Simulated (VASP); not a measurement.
## Converging a slab model of a single sheet of MgI2

Wanted: the error that each setting leaves in the work function or ionisation potential of a single sheet of MgI2.

Calculated with VASP 6.6.1; PBEsol; plane waves and PAW (I, Mg), in the first sound run; inputs show where later runs differ.

Report form: the programs' logs are mostly left out.

**1. Set-up**

The cell holds 3 atoms: 2 I and 1 Mg. Its edges and angles: a = 4.140 Å, b = 4.140 Å, c = 18.440 Å, α = 90.0°, β = 90.0°, γ = 120.0°. It derives from MgI2. 1 sheet cut from a layered arrangement of the crystal. Vacuum lies along c.

**2. The base run**

The base run sets the number that all others are held against.

INCAR reads:

```
SYSTEM = MgI2
PREC = Normal
ENCUT = 350
EDIFF = 1E-06
NELM = 120
ISMEAR = 0
SIGMA = 0.05
LREAL = .FALSE.
ALGO = Normal
GGA = PS
NBANDS = 14
LORBIT = 11
LWAVE = .FALSE.
LCHARG = .FALSE.
KPAR = 4
LASPH = .TRUE.
IDIPOL = 3
LDIPOL = .TRUE.
DIPOL = 0.5 0.5 0.5
LVHAR = .TRUE.
LVACPOTAV = .TRUE.
NEDOS = 1500
```

POSCAR reads:

```
MgI2
1.0
    4.1400000000      0.0000000000      0.0000000000
   -2.0700000000      3.5853451720      0.0000000000
    0.0000000000      0.0000000000     18.4400000000
I Mg
2 1
Direct
    0.3333333330      0.6666666670      0.5932754880
    0.6666666670      0.3333333330      0.4067245120
    0.0000000000      0.0000000000      0.5000000000
```

KPOINTS reads:

```
Automatic mesh
0
Gamma
9 9 1
0 0 0
```

PAW data sets: I and Mg (PBE family, release 64).

Started as:

```
mpirun -np 4 vasp_std
```

The job ended after 11 s (4 MPI ranks of Intel Xeon Platinum 8259CL at 2.50GHz (Skylake/Cascade Lake), shared host; peak memory 0.73 GiB; 43 s of CPU time).

The gap is read on the k-mesh alone, so it is an upper bound where the band edges lie off the mesh. The PAW data sets were made with PBE, which is usual practice but a small mismatch for other functionals.

This step gave:

| Item | Value |
| --- | --- |
| electronic cycles | 20 |
| electrons | 16 |
| free energy (TOTEN) | -8.385 eV |
| Fermi energy | -2.934 eV |
| labelled metallic, from the levels on this mesh | no |
| dipole moment | 0, 0, 0 e·Å |
| vacuum levels | 3.2, 3.2 eV |
| ionisation potentials of the upper and lower face | 6.351, 6.351 eV |
| electron affinities of the upper and lower face | 2.779, 2.779 eV |
| highest filled level below the vacuum | 6.351 eV |
| gap on the k-mesh | 3.572 eV |
| least direct gap on the k-mesh | 3.911 eV |

Zero at the Fermi level. The planar average of the electrostatic potential by height:

height (Å), planar average of the electrostatic potential (eV) and a bar from the least value:
```
      0.0        6.1 ##############################
      0.5        6.1 ##############################
      1.0        6.1 ##############################
      1.5        6.1 ##############################
      2.0        6.1 ##############################
      2.5        6.1 ##############################
      3.0        6.1 ##############################
      3.5        6.1 ##############################
      4.0        6.1 ##############################
      4.5        6.1 ##############################
      5.0        6.1 ##############################
      5.5        6.0 ##############################
      6.0        5.5 #############################
      6.5        3.4 #########################
      7.0       -5.5 ##########
      7.5      -11.2 
      8.0       -6.8 ########
      8.5       -0.5 ###################
      9.0       -1.3 #################
      9.5       -1.1 #################
     10.0       -0.7 ##################
     10.5       -7.7 ######
     11.0      -11.1 
     11.5       -4.3 ############
     12.0        3.9 ##########################
     12.5        5.6 #############################
     13.0        6.0 ##############################
     13.5        6.1 ##############################
     14.0        6.1 ##############################
     14.5        6.1 ##############################
     15.0        6.1 ##############################
     15.5        6.1 ##############################
     16.0        6.1 ##############################
     16.5        6.1 ##############################
     17.0        6.1 ##############################
     17.5        6.1 ##############################
     18.0        6.1 ##############################
```

Density of states in the PAW spheres, an atom over height of the layer and energy from the Fermi level.

Ten even steps from '0' (0.00 states/eV) to '9' (1.98 states/eV), each cell a mean:
```
000
000
202
909
606
303
303
101
202
303
202
000
000
000
000
000
000
000
000
000
000
000
```
Columns: height of the layer (Å) from 7.5 to 10.9; rows upwards: energy from the Fermi level (eV) from -7.9 to 0.5.

Force by atom:

```csv
atom,x (eV/Å),y (eV/Å),z (eV/Å),size
I1,0.000,0.000,-0.266,0.266
I2,0.000,0.000,0.266,0.266
Mg3,0.000,0.000,0.000,0.000
```

The highest filled level lies 6.35 eV below the vacuum at the upper face.

Only the dipole across the slab is computed (IDIPOL = 3); zeros along the plane are no results.

The map of layer states is cut here 0.5 eV above the Fermi level, so it leaves out the states above that.

**3. Another mesh, mesh points along a 3, k-mesh 3×3×1**

The mesh decides how well the Fermi level or the band edge is found.

INCAR: that of step 2 with these lines changed.

```diff
@@ -14,3 +14,3 @@
 LCHARG = .FALSE.
-KPAR = 4
+NCORE = 4
 LASPH = .TRUE.
@@ -21,2 +21 @@
 LVACPOTAV = .TRUE.
-NEDOS = 1500
```

POSCAR is that of step 2.

KPOINTS reads:

```
Automatic mesh
0
Gamma
3 3 1
0 0 0
```

Started as:

```
mpirun -np 4 vasp_std
```

Wall time 5.8 s (4 MPI ranks); peak memory 0.47 GiB.

A gap read on the k-mesh alone can miss the band edges.

Numbers from this step:

```
electronic cycles                                 : 21
free energy (TOTEN)                               : -8.234 eV
Fermi energy                                      : -2.877 eV
vacuum levels                                     : 3.198, 3.198 eV
ionisation potentials of the upper and lower face : 6.314, 6.314 eV
electron affinities of the upper and lower face   : 2.421, 2.421 eV
highest filled level below the vacuum             : 6.314 eV
gap on the k-mesh                                 : 3.894 eV
least direct gap on the k-mesh                    : 3.894 eV
```

Force by atom:

```csv
atom,x (eV/Å),y (eV/Å),z (eV/Å),size
I1,0.000,0.000,-0.291,0.291
I2,0.000,0.000,0.291,0.291
Mg3,0.000,0.000,0.000,0.000
```

Against the base run its depth below the vacuum changes by -0.04 eV and the energy by +50.4 meV an atom.

**4. Another mesh, mesh points along a 6, k-mesh 6×6×1**

INCAR: that of step 3 with these lines changed.

```diff
@@ -14,3 +14,3 @@
 LCHARG = .FALSE.
-NCORE = 4
+KPAR = 4
 LASPH = .TRUE.
```

POSCAR is that of step 3.

KPOINTS reads:

```
Automatic mesh
0
Gamma
6 6 1
0 0 0
```

Started as:

```
mpirun -np 4 vasp_std
```

The job ended after 9.8 s (4 MPI ranks; peak memory 0.7 GiB).

Against the base run its depth below the vacuum changes by -0.00 eV and the energy by +0.4 meV an atom.

**5. Another mesh, mesh points along a 12, k-mesh 12×12×1**

INCAR is that of step 4.

POSCAR is that of step 4.

KPOINTS reads:

```
Automatic mesh
0
Gamma
12 12 1
0 0 0
```

Started as:

```
mpirun -np 4 vasp_std
```

Wall time 13 s (4 MPI ranks); peak memory 0.79 GiB; 51 s of CPU time.

Against the base run its depth below the vacuum changes by +0.00 eV and the energy by -0.0 meV an atom.

**6. The series together**

Times are for 4 MPI ranks of Intel Xeon Platinum 8259CL at 2.50GHz (Skylake/Cascade Lake), shared host. The series side by side:

```csv
no.,mesh points along a,highest filled level below the vacuum (eV),energy at zero smearing (eV),time,memory (GiB)
1,3,6.314,-8.234,5.8 s,0.47
2,6,6.351,-8.384,9.8 s,0.7
3,12,6.351,-8.385,13 s,0.79
```

**7. Another vacuum, vacuum width 5**

Too little vacuum lets the faces of neighbouring images overlap, and too much only costs plane waves.

INCAR is that of step 5.

POSCAR reads:

```
MgI2
1.0
    4.1400000000      0.0000000000      0.0000000000
   -2.0700000000      3.5853451720      0.0000000000
    0.0000000000      0.0000000000      8.4399999974
I Mg
2 1
Direct
    0.3333333330      0.6666666670      0.7037914691
    0.6666666670      0.3333333330      0.2962085309
    0.0000000000      0.0000000000      0.5000000000
```

KPOINTS reads:

```
Automatic mesh
0
Gamma
9 9 1
0 0 0
```

Started as:

```
mpirun -np 4 vasp_std
```

Elapsed: 4.8 s, on 4 MPI ranks; peak memory 0.53 GiB; 17 s of CPU time.

Numbers from this step:

- electronic cycles: 14
- free energy (TOTEN): -8.379 eV
- Fermi energy: 0.9064 eV
- gap on the k-mesh: 3.590 eV
- least direct gap on the k-mesh: 3.653 eV

Force by atom:

```csv
atom,x (eV/Å),y (eV/Å),z (eV/Å),size
I1,0.000,0.000,-0.270,0.270
I2,0.000,0.000,0.270,0.270
Mg3,0.000,0.000,0.000,0.000
```

The program found no flat vacuum in this gap and printed no vacuum level, so no level below the vacuum can be given.

**8. Another vacuum, vacuum width 8**

INCAR is that of step 7.

POSCAR reads:

```
MgI2
1.0
    4.1400000000      0.0000000000      0.0000000000
   -2.0700000000      3.5853451720      0.0000000000
    0.0000000000      0.0000000000     11.4399999974
I Mg
2 1
Direct
    0.3333333330      0.6666666670      0.6503496503
    0.6666666670      0.3333333330      0.3496503497
    0.0000000000      0.0000000000      0.5000000000
```

KPOINTS is that of step 7.

Started as:

```
mpirun -np 4 vasp_std
```

Run time: 5.4 s. Hardware: 4 MPI ranks; peak memory 0.59 GiB.

The program found no flat vacuum in this gap and printed no vacuum level, so no level below the vacuum can be given.

**9. Another vacuum, vacuum width 24**

INCAR is that of step 8.

POSCAR reads:

```
MgI2
1.0
    4.1400000000      0.0000000000      0.0000000000
   -2.0700000000      3.5853451720      0.0000000000
    0.0000000000      0.0000000000     27.4399999974
I Mg
2 1
Direct
    0.3333333330      0.6666666670      0.5626822157
    0.6666666670      0.3333333330      0.4373177843
    0.0000000000      0.0000000000      0.5000000000
```

KPOINTS is that of step 8.

Started as:

```
mpirun -np 4 vasp_std
```

Wall time 15 s (4 MPI ranks); peak memory 0.93 GiB.

Against the base run its depth below the vacuum changes by -0.00 eV and the energy by -0.1 meV an atom.

**10. Comparing the runs**

Times are for 4 MPI ranks of Intel Xeon Platinum 8259CL at 2.50GHz (Skylake/Cascade Lake), shared host. Results by setting:

```csv
no.,vacuum width,electronic cycles,free energy (TOTEN) (eV),gap on the k-mesh (eV),least direct gap on the k-mesh (eV),time,memory (GiB)
1,5,14,-8.379,3.590,3.653,4.8 s,0.53
2,8,12,-8.384,3.573,3.858,5.4 s,0.59
3,24,22,-8.385,3.572,3.911,15 s,0.93
```

**11. A lower cutoff, ENCUT 210**

A lower cutoff is cheaper, and the test is whether a potential difference survives it better than the total energy.

INCAR: that of step 9 with these lines changed.

```diff
@@ -2,3 +2,3 @@
 PREC = Normal
-ENCUT = 350
+ENCUT = 210
 EDIFF = 1E-06
```

POSCAR reads:

```
MgI2
1.0
    4.1400000000      0.0000000000      0.0000000000
   -2.0700000000      3.5853451720      0.0000000000
    0.0000000000      0.0000000000     18.4400000000
I Mg
2 1
Direct
    0.3333333330      0.6666666670      0.5932754880
    0.6666666670      0.3333333330      0.4067245120
    0.0000000000      0.0000000000      0.5000000000
```

KPOINTS is that of step 9.

Started as:

```
mpirun -np 4 vasp_std
```

Wall time 6 s (4 MPI ranks); peak memory 0.55 GiB.

Numbers from this step:

| Property | Result |
| --- | --- |
| electronic cycles | 21 |
| free energy (TOTEN) | -8.380 eV |
| Fermi energy | -2.873 eV |
| vacuum levels | 3.2, 3.2 eV |
| electron affinities of the upper and lower face | 2.777, 2.777 eV |
| gap on the k-mesh | 3.574 eV |
| least direct gap on the k-mesh | 3.912 eV |

Against the base run its depth below the vacuum changes by -0.00 eV and the energy by +1.6 meV an atom.

**12. A lower cutoff, ENCUT 280**

INCAR: that of step 11 with these lines changed.

```diff
@@ -2,3 +2,3 @@
 PREC = Normal
-ENCUT = 210
+ENCUT = 280
 EDIFF = 1E-06
```

POSCAR is that of step 11.

KPOINTS is that of step 11.

Started as:

```
mpirun -np 4 vasp_std
```

Elapsed: 8.4 s, on 4 MPI ranks; peak memory 0.66 GiB.

This step gave:

```
free energy (TOTEN)                             : -8.384 eV
Fermi energy                                    : -2.942 eV
electron affinities of the upper and lower face : 2.779, 2.779 eV
gap on the k-mesh                               : 3.572 eV
least direct gap on the k-mesh                  : 3.911 eV
```

Against the base run its depth below the vacuum changes by -0.00 eV and the energy by +0.2 meV an atom.

**13. Another smearing width, SIGMA 0.02**

The width trades sharpness at the Fermi level against the mesh needed.

INCAR: that of step 12 with these lines changed.

```diff
@@ -2,3 +2,3 @@
 PREC = Normal
-ENCUT = 280
+ENCUT = 350
 EDIFF = 1E-06
@@ -6,3 +6,3 @@
 ISMEAR = 0
-SIGMA = 0.05
+SIGMA = 0.02
 LREAL = .FALSE.
```

POSCAR is that of step 12.

KPOINTS is that of step 12.

Started as:

```
mpirun -np 4 vasp_std
```

It took 10 s on 4 MPI ranks; peak memory 0.73 GiB; 38 s of CPU time.

This step gave:

```yaml
electronic_cycles: 20
free_energy_toten: -8.385 eV
fermi_energy: -3.009 eV
```

Against the base run its depth below the vacuum changes by +0.00 eV and the energy by +0.0 meV an atom.

**14. Another smearing width, SIGMA 0.4**

INCAR: that of step 13 with these lines changed.

```diff
@@ -6,3 +6,3 @@
 ISMEAR = 0
-SIGMA = 0.02
+SIGMA = 0.4
 LREAL = .FALSE.
```

POSCAR is that of step 13.

KPOINTS is that of step 13.

Started as:

```
mpirun -np 4 vasp_std
```

It took 10 s on 4 MPI ranks; peak memory 0.73 GiB; 40 s of CPU time.

Numbers from this step:

| Quantity | Value |
| --- | --- |
| Fermi energy | -1.402 eV |

Against the base run its depth below the vacuum changes by +0.00 eV and the energy by +0.0 meV an atom.

**15. Another level, functional LDA, disp none**

This step: LDA; plane waves and PAW (I, Mg) (VASP 6.6.1).

Beside the numerical settings stands the choice of exchange and correlation.

INCAR: that of step 14 with these lines changed.

```diff
@@ -6,6 +6,6 @@
 ISMEAR = 0
-SIGMA = 0.4
+SIGMA = 0.05
 LREAL = .FALSE.
 ALGO = Normal
-GGA = PS
+GGA = CA
 NBANDS = 14
```

POSCAR is that of step 14.

KPOINTS is that of step 14.

Started as:

```
mpirun -np 4 vasp_std
```

Wall time 6.8 s (4 MPI ranks); peak memory 0.65 GiB; 25 s of CPU time.

The PAW data sets were made with PBE, though LDA sets exist; this is a small mismatch.

Numbers from this step:

```yaml
electronic_cycles: 21
free_energy_toten: -8.923 eV
fermi_energy: -3.034 eV
vacuum_levels: 3.216, 3.216 eV
ionisation_potentials_of_the_upper_and_lower_face: 6.525, 6.525 eV
electron_affinities_of_the_upper_and_lower_face: 3.061, 3.061 eV
highest_filled_level_below_the_vacuum: 6.525 eV
gap_on_the_k_mesh: 3.464 eV
least_direct_gap_on_the_k_mesh: 3.790 eV
```

Force by atom:

```csv
atom,x (eV/Å),y (eV/Å),z (eV/Å),size
I1,0.000,0.000,-0.401,0.401
I2,0.000,0.000,0.401,0.401
Mg3,0.000,0.000,0.000,0.000
```

Against the base run its depth below the vacuum changes by +0.17 eV.

**16. Another level, functional PBE, disp none**

This step: PBE; plane waves and PAW (I, Mg) (VASP 6.6.1).

INCAR: that of step 15 with these lines changed.

```diff
@@ -9,3 +9,3 @@
 ALGO = Normal
-GGA = CA
+GGA = PE
 NBANDS = 14
```

POSCAR is that of step 15.

KPOINTS is that of step 15.

Started as:

```
mpirun -np 4 vasp_std
```

Wall time 9.2 s (4 MPI ranks); peak memory 0.74 GiB; 35 s of CPU time.

Against the base run its depth below the vacuum changes by -0.03 eV.

(Continued in part 2 of 2.)

[Lines on the potential files, build, host, timing and source positions are cut from VASP's logs without a mark.]

[Logs are printed without paths, hosts, clocks, repeated set-up lines and the standing remarks that a program may print on its own settings, such as how far it seeks lower states.]

[Hosts, paths, dates, database ids (printed as entryN), source tags and the programs' standing remarks are cut or masked in the printed files.]

[In band tables of VASP the shares of atoms and orbitals are scaled to a sum of 1 inside the atoms' spheres.]

[Runs that stopped without an error message from VASP are left out.]
